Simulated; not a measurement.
# MoSe2: the cost of one run

Program: an electronic-structure code. Level of theory: reference: DFT, PBE, plane waves, PAW. These are calculated values, not measurements.

1 further run of the same task is left out (it didn't finish).

### Step 1. Starting point

The structure is trigonal, space group P-3m1 (No. 164). Conventional cell: a = 3.303 Å, b = 3.303 Å, c = 6.520 Å, α = 90.00°, β = 90.00°, γ = 120.00°. Mo (site symmetry -3m) is surrounded by 6 Se at 2.54 Å. Se (site symmetry 3m) has 3 Mo at 2.54 Å as nearest neighbours.

As a file:

```
Mo Se
1.0
     3.30285    0.00000    0.00000
    -1.65143    2.86035    0.00000
     0.00000    0.00000    6.52006
Mo Se
1 2
Cartesian
  0.0000 0.0000 0.0000
  0.0000 1.9069 1.6849
  1.6514 0.9535 4.8351
```

### Step 2. The reference run

Contents of input.yaml:

```yaml
crystal:
  lattice:
    - [3.3028517916, 0.0, 0.0]
    - [-1.6514258958, 2.8603535564, 0.0]
    - [0.0, 0.0, 6.5200580427]
  atoms:
    - { symbol: Mo, position: [0.0, 0.0, 0.0] }
    - { symbol: Se, position: [0.3333333333, 0.6666666667, 0.2584225787] }
    - { symbol: Se, position: [0.6666666667, 0.3333333333, 0.7415774213] }
kpoints:
  mp_grid: { grid: [6, 6, 4] }
hamiltonian:
  xc: pbe
scf:
  occupations: { method: fermi_dirac, width: 0.02 }
  n_extra_bands: 4
output:
  forces: true
  stress: true
  eigenvalues: true
```

Started as:

```console
> dft run input.yaml --threads 4 --pin off --max-ram 3686MiB --backend cpu --events-out ev --progress --plain --runs-dir out
```

What time and memory should one allow on 4 threads of Arm Neoverse N1, shared host?

About 1.2 s, with a peak of 0.36 GiB.
